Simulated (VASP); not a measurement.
**MgF2 in VASP: one cell, several levels of theory**

An exercise on one series of results from a longer session: the logs are not shown, and one member is left open.

Program: VASP 6.6.1. PAW datasets, plane waves. The calculation is spin-unpolarised, and the structure need not be a phase that has been made.

## Starting point

The cell comes from an earlier relaxation with r2SCAN in another program.

It is cubic, Fm-3m (No. 225); a = 4.923 Å in the conventional setting, 9.94 Å³ an atom. Around Mg lie 8 F at 2.13 Å; around F lie 4 Mg at 2.13 Å.

The structure in full:

```xyz
3
Lattice="0.0000 2.4613 2.4613 2.4613 0.0000 2.4613 2.4613 2.4613 0.0000" Properties=species:S:1:pos:R:3 pbc="T T T"
Mg    0.0000    0.0000    0.0000
F     1.2307    1.2307    1.2307
F     3.6920    3.6920    3.6920
```

The first run:

INCAR reads:

```
ENCUT = 520.000000
SIGMA = 0.020000
EDIFF = 1.00e-07
GGA = PE
PREC = Accurate
IBRION = -1
ISIF = 2
ISMEAR = -1
NBANDS = 15
NELM = 120
NSW = 0
LASPH = .TRUE.
LCHARG = .FALSE.
LWAVE = .FALSE.
LREAL = .FALSE.
```

KPOINTS reads:

```
KPOINTS created by Atomic Simulation Environment
0
Gamma
10 10 10
0 0 0
```

KPOINTS_OPT reads:

```
special points
6
Reciprocal
0.0000000000 0.0000000000 0.0000000000 1
0.5000000000 0.0000000000 0.5000000000 1
0.5000000000 0.2500000000 0.7500000000 1
0.3750000000 0.3750000000 0.7500000000 1
0.5000000000 0.5000000000 0.5000000000 1
0.6250000000 0.2500000000 0.6250000000 1
```

POSCAR reads:

```
Mg F
 1.0000000000000000
    -0.0000000000000000    2.4613375093238576    2.4613375093238576
     2.4613375093238576    0.0000000000000000    2.4613375093238576
     2.4613375093238576    2.4613375093238576    0.0000000000000000
 Mg  F
   1   2
Cartesian
 -0.0000000000000000  0.0000000000000000  0.0000000000000000
  1.2306687546619288  1.2306687546619288  1.2306687546619288
  3.6920062639857858  3.6920062639857858  3.6920062639857858
```

The run uses the recommended PBE PAW datasets (16 valence electrons a neutral cell).

Run with:

```bash
$ mpirun -np 1 vasp_std
```

Steps of the session up to this table: PBE; r2SCAN at this geometry; Single point with LDA; PBEsol; Linear response to a field, PBE.

One of the session's tables, all rows but one given; the rest of the session is left out.

| level | gap (eV) | unnamed code: gap (eV) |
| --- | --- | --- |
| PBE | 6.45 | 6.50 |
| r2SCAN | 7.29 | 7.34 |
| LDA | ? | ? |
| PBEsol | 6.28 | 6.31 |

**Question.** Estimate the row for LDA.

**Answer.** gap (eV): 6.14; the unnamed code: gap (eV): 6.18. In the column «gap (eV)» it is the lowest.

In words: The gap spans 6.14 eV (LDA) to 7.29 eV (r2SCAN). The pressure is highest with PBE (4.4 GPa) and lowest with LDA (-7.7 GPa), which orders the cells that they would relax to. The two programs agree on the gap within 0.06 eV, far less than the spread between functionals. A mean ε∞ of 2.1 means a refractive index near 1.45 below the gap. The unnamed code refines its mesh for the response by itself, so the meshes differ. The two codes have different PAW datasets and cutoffs. VASP's cell holds 16 valence electrons and the unnamed code's 24. LDA means the Perdew–Zunger form in VASP and the Perdew–Wang form in the unnamed code.

Run times: 5 timed runs behind this (inputs of 3 atoms) took 28 s to 4.7 min of wall time each (median 30 s), on one MPI rank of Intel Xeon Platinum 8488C. Among them: LDA single point, 28 s; PBEsol single point, 29 s; PBE single point, 30 s; r2SCAN single point, 1.7 min. This isn't a like-for-like benchmark. The hosts were shared with other jobs, which can slow a run.
